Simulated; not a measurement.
Input

```yaml
crystal:
  lattice:
    - [-1.3355542844, 1.3355542844, 1.3355542844]
    - [1.3355542844, -1.3355542844, 1.3355542844]
    - [1.3355542844, 1.3355542844, -1.3355542844]
  atoms:
    - { symbol: Mn, position: [0.0, 0.0, 0.0], spin: 1.159 }
hamiltonian:
  xc: r2scan
  pseudopotentials:
    kind: paw
    paw:
      Mn: "pseudopotentials/Mn.paw"
basis:
  ecutwfc: 500
  fft_grid_basis: typed
kpoints:
  mp_grid: { grid: [18, 18, 18], shift: [0, 0, 0] }
magnetization:
  spin_polarized: true
scf:
  occupations: { method: fermi_dirac, width: 0.05 }
  lower_state_search: "off"
output:
  stress: true
  write_density: true
  write_potential: true
  elf: true
  volumetric_format: npy
```

Output

```
Engine: dft, x86_64-unknown-linux-gnu
Pseudopotentials: kind: paw
Pseudopotential: Mn, paw, valence charge 15, recommended cutoff 500 eV (meta_gga) 
Functional definition: r2SCAN
  parameter k0 = 0.174
  parameter k1 = 0.065
  parameter a1 = 4.9479
  exchange = r2scan_x(k0 = k0, k1 = k1, a1 = a1)
  correlation = r2scan_c
Crystal: 1 atoms, lattice volume = 9.529 Å³
Basis set: ecut = 500 eV, 225 PW (Γ), exchange–correlation on 72×72×72 points (64 copies of the dense FFT grid, shifted against one another)
Bands: 13, of which v1, the nominal top of the filled ones, is band 8 counted from 1 (7 counted from 0)
Symmetry: 48 space group operations
Space group: Im-3m (ITA 229), of the structure as read, at distance tolerance 2.1e-5 Å
Magnetic group: BNS 229.140 (UNI 1642), of the structure as read, at distance tolerance 2.1e-5 Å
k-points: 195 of 5832
Non-local potential: Mn, projectors of the file, l = 0: 3, l = 1: 2, l = 2: 3, l = 3: 1
PAW form: soft (Blöchl's): semilocal exchange-correlation on the pseudo side does not see the compensation charge
PAW frozen core: Mn, regenerated for the run's functional (the file was generated under x = pbe(κ = 0.804, μ = 0.2195149727645171), c = pbe(β = 0.06672455060314922))
PAW one-centre angular grid: Mn, 590 points (default); XC on 160 Gauss nodes
Initial density: superposition of atomic densities (chi_scale 0.1, normalization cell)
Starting moments: Σ|m| = 1.159 μB on 1 of 1 site
Initial wavefunctions: pseudopotential atomic-orbital guess
Functional: x = r2scan, c = r2scan; τ floored in thin density (d = 2e-4 eV/Å³)
SCF iter   1: F=-3902.643411 eV  HF=-3903.511103 eV  |F-HF|=8.68e-1  |Δ(HF+E_count)|=         —  Δρ=9.25e-2 (↑9.25e-2 ↓5.75e-2)  dr2=1.27e0  dr2_τ=1.89e-2  dr2_m=6.08e-2  M=0.865 μB ∫|m|=0.866 μB  β_m=0.30  ethr=3.10e-3  ⟨swp⟩=4.6  Hψ=25263  notcnv=0
SCF iter   2: F=-3903.339713 eV  HF=-3903.289681 eV  |F-HF|=5.00e-2  |Δ(HF+E_count)|=   2.21e-1  Δρ=2.23e-2 (↑1.71e-2 ↓2.23e-2)  dr2=2.75e-2  dr2_τ=5.02e-3  dr2_m=1.04e-2  M=0.917 μB ∫|m|=0.923 μB  β_m=0.30  ethr=3.10e-3  ⟨swp⟩=2.9  Hψ=13648  notcnv=0  defer=195  κ⁻¹=1.0e0(r=1)
SCF iter   3: F=-3903.348809 eV  HF=-3903.323091 eV  |F-HF|=2.57e-2  |Δ(HF+E_count)|=   3.34e-2  Δρ=1.69e-2 (↑1.07e-2 ↓1.69e-2)  dr2=1.02e-2  dr2_τ=3.40e-4  dr2_m=5.88e-3  M=0.908 μB ∫|m|=0.921 μB  β_m=0.30  ethr=1.83e-4  ⟨swp⟩=2.6  Hψ=9894  notcnv=0  defer=194  κ⁻¹=1.4e-3(r=2)
SCF iter   4: F=-3903.354460 eV  HF=-3903.342726 eV  |F-HF|=1.17e-2  |Δ(HF+E_count)|=   1.96e-2  Δρ=9.63e-3 (↑5.84e-3 ↓9.63e-3)  dr2=2.68e-3  dr2_τ=1.20e-4  dr2_m=4.43e-3  M=0.891 μB ∫|m|=0.910 μB  β_m=0.30  ethr=6.79e-5  ⟨swp⟩=2.4  Hψ=11552  notcnv=0  defer=194  κ⁻¹=6.6e-6(r=3)
SCF iter   5: F=-3903.355885 eV  HF=-3903.349424 eV  |F-HF|=6.46e-3  |Δ(HF+E_count)|=   6.70e-3  Δρ=6.89e-3 (↑6.89e-3 ↓5.68e-3)  dr2=6.23e-4  dr2_τ=7.42e-5  dr2_m=3.20e-3  M=0.880 μB ∫|m|=0.903 μB  β_m=0.30  ethr=1.79e-5  ⟨swp⟩=2.4  Hψ=10460  notcnv=0  defer=194  κ⁻¹=3.4e-6(r=4)
...
SCF iter  14: F=-3903.359443 eV  HF=-3903.359345 eV  |F-HF|=9.76e-5  |Δ(HF+E_count)|=   4.50e-5  Δρ=3.24e-4 (↑3.24e-4 ↓2.29e-4)  dr2=2.12e-6  dr2_τ=1.04e-7  dr2_m=3.30e-6  M=0.885 μB ∫|m|=0.934 μB  β_m=1.20  ethr=7.52e-9  ⟨swp⟩=2.0  Hψ=7696  notcnv=0  defer=192  κ⁻¹=3.0e-3(r=3)
SCF iter  15: F=-3903.359494 eV  HF=-3903.359485 eV  |F-HF|=9.59e-6  |Δ(HF+E_count)|=   1.39e-4  Δρ=1.13e-4 (↑1.13e-4 ↓9.52e-5)  dr2=9.30e-8  dr2_τ=8.86e-9  dr2_m=8.92e-7  M=0.895 μB ∫|m|=0.946 μB  β_m=1.20  ethr=6.67e-10  ⟨swp⟩=8.4  Hψ=35836  notcnv=0  κ⁻¹=4.8e-5(r=4)
SCF iter  16: F=-3903.359498 eV  HF=-3903.359489 eV  |F-HF|=8.75e-6  |Δ(HF+E_count)|=   4.39e-6  Δρ=8.92e-5 (↑8.92e-5 ↓7.61e-5)  dr2=5.42e-8  dr2_τ=5.21e-9  dr2_m=5.68e-7  M=0.896 μB ∫|m|=0.948 μB  β_m=1.20  ethr=6.20e-10  ⟨swp⟩=8.5  Hψ=32156  notcnv=0  κ⁻¹=4.7e-5(r=5)
SCF iter  17: F=-3903.359505 eV  HF=-3903.359501 eV  |F-HF|=3.09e-6  |Δ(HF+E_count)|=   1.25e-5  Δρ=1.26e-5 (↑1.26e-5 ↓1.18e-5)  dr2=2.46e-9  dr2_τ=4.47e-10  dr2_m=1.06e-8  M=0.901 μB ∫|m|=0.952 μB  β_m=1.20  ethr=3.61e-10  ⟨swp⟩=10.1  Hψ=40154  notcnv=0  κ⁻¹=4.1e-5(r=6)
SCF iter  18: F=-3903.359505 eV  HF=-3903.359504 eV  |F-HF|=1.07e-6  |Δ(HF+E_count)|=   2.15e-6  Δρ=1.21e-5 (↑1.21e-5 ↓9.94e-6)  dr2=8.05e-10  dr2_τ=2.25e-10  dr2_m=1.02e-8  M=0.901 μB ∫|m|=0.953 μB  β_m=1.20  ethr=1.64e-11  ⟨swp⟩=7.9  Hψ=27787  notcnv=0  κ⁻¹=1.3e-5(r=7)
SCF iter  19: F=-3903.359505 eV  HF=-3903.359504 eV  |F-HF|=4.10e-7  |Δ(HF+E_count)|=   7.59e-7  Δρ=5.19e-6 (↑5.19e-6 ↓4.00e-6)  dr2=2.18e-10  dr2_τ=7.70e-11  dr2_m=1.69e-9  M=0.901 μB ∫|m|=0.953 μB  β_m=1.20  ethr=5.37e-12  ⟨swp⟩=7.3  Hψ=27429  notcnv=0  κ⁻¹=5.7e-6(r=8)
SCF iter  20: F=-3903.359505 eV  HF=-3903.359505 eV  |F-HF|=5.78e-9  |Δ(HF+E_count)|=   4.37e-7  Δρ=7.24e-7 (↑5.56e-7 ↓7.24e-7)  dr2=7.45e-12  dr2_τ=1.43e-12  dr2_m=2.97e-11  M=0.902 μB ∫|m|=0.954 μB  ethr=1.45e-12  ⟨swp⟩=7.3  Hψ=27417  notcnv=0
SCF 1 converged in 20 iterations: F = -3903.359505 eV  dr2 = 7.45e-12
this state was not tested for a lower state beside it, because the mixer in use, unlike msr1, does not test its closes by its own steps (another_mixer; see scf.mixing.algorithm and scf.lower_state_search)
SCF converged after 20 iterations
Magnetization: 0.9016 μB (7.9508 up, 7.0492 down)
Absolute magnetization: 0.9539 μB (∫|ρ↑−ρ↓|, with the PAW one-centre terms)
Spin contamination: 0.0131 ħ² per cell (⟨S²⟩ above its minimum at these occupations)
Per-site moments (μB) at R_I (Å): [(0.9158124940760457, 0.9542147491994263)]
Free energy (F): -3903.359505 eV
Harris-Foulkes:  -3903.359505 eV  (|F-HF|=5.78e-9)
Internal energy: -3903.347226 eV  (E = F + TS)
E sigma→0 (E₀):  -3903.353366 eV
Entropy (-TS):   -0.012279 eV (-12.279 meV/atom)
Fermi energy:    23.538532 eV
--- Per-component energies (eV) ---
  E_band       = -133.539763
  E_kinetic    = 312.379434
  E_local      = -1433.282023  (includes V_loc(G=0)·N_el)
  E_nonlocal   = 237.938203
  E_hartree    = 606.393168
  E_xc         = -113.392293
  E_vxc        = -167.251119  (∫ρ·V_xc dr)
  E_paw        = -1305.997179  (= ΣΔE_a)
  E_vpaw       = -307.619271  (= ΣTr[D̂ρ^β])
  E_aug_tail   = -0.000004  (compensation charges beyond the density's cutoff)
  E_vtau       = 11.508621  (kinetic-family band-sum trace: ∫τ·v_τ [+ j·A + Jᵃ·Aᵃ] dr)
  E_ewald      = -2207.103489
  E_core_change = -0.283043  (= ΣΔE_core)
  E_smearing   = -0.012279  (= −TS)
  E_closure    = 0.000000  (closes the sum)
  Σ components = -3903.359505   (vs F -3903.359505, Δ=0.00e0)
--- Stress (GPa, compression-positive) ---
       42.999239       0.000000      -0.000000
       -0.000000      42.999239       0.000000
        0.000000       0.000000      42.999239
  P = ⅓ Tr σ = 42.9992 GPa (429.992 kbar)
--- Band table (eV; the first three rows and the last of 390) ---
  k-point 0 ↑: bands = ["-59.8920", "-26.6568", "-26.6568", "-26.6568", "13.9220", "21.2113", "21.2113", "21.2113", "23.4695", "23.4695", "49.2900", "49.2900", "49.2900"]
  k-point 1 ↑: bands = ["-59.8840", "-26.6926", "-26.6677", "-26.6570", "14.0818", "21.1524", "21.2042", "21.3176", "23.4042", "23.4741", "48.8269", "49.2223", "49.3754"]
  k-point 2 ↑: bands = ["-59.8607", "-26.7953", "-26.6993", "-26.6578", "14.5463", "20.9856", "21.1677", "21.6292", "23.2517", "23.4897", "47.5890", "48.9051", "49.6100"]
  k-point 194 ↓: bands = ["-58.0043", "-26.0471", "-26.0471", "-26.0471", "18.2660", "18.2660", "26.2212", "26.2212", "26.2212", "35.8246", "35.8246", "35.8246", "43.2836"]
```

Launched by

```sh
dft run input.yaml --threads 1 --pin off --max-ram 3584MiB --backend cpu --events-out ev --progress --plain --runs-dir out
```

On 1 thread of Intel(R) Xeon(R) Platinum 8259CL CPU @ 2.50GHz (Skylake/Cascade Lake) (shared host) this took about 29 s of wall time and 29 s of CPU time.
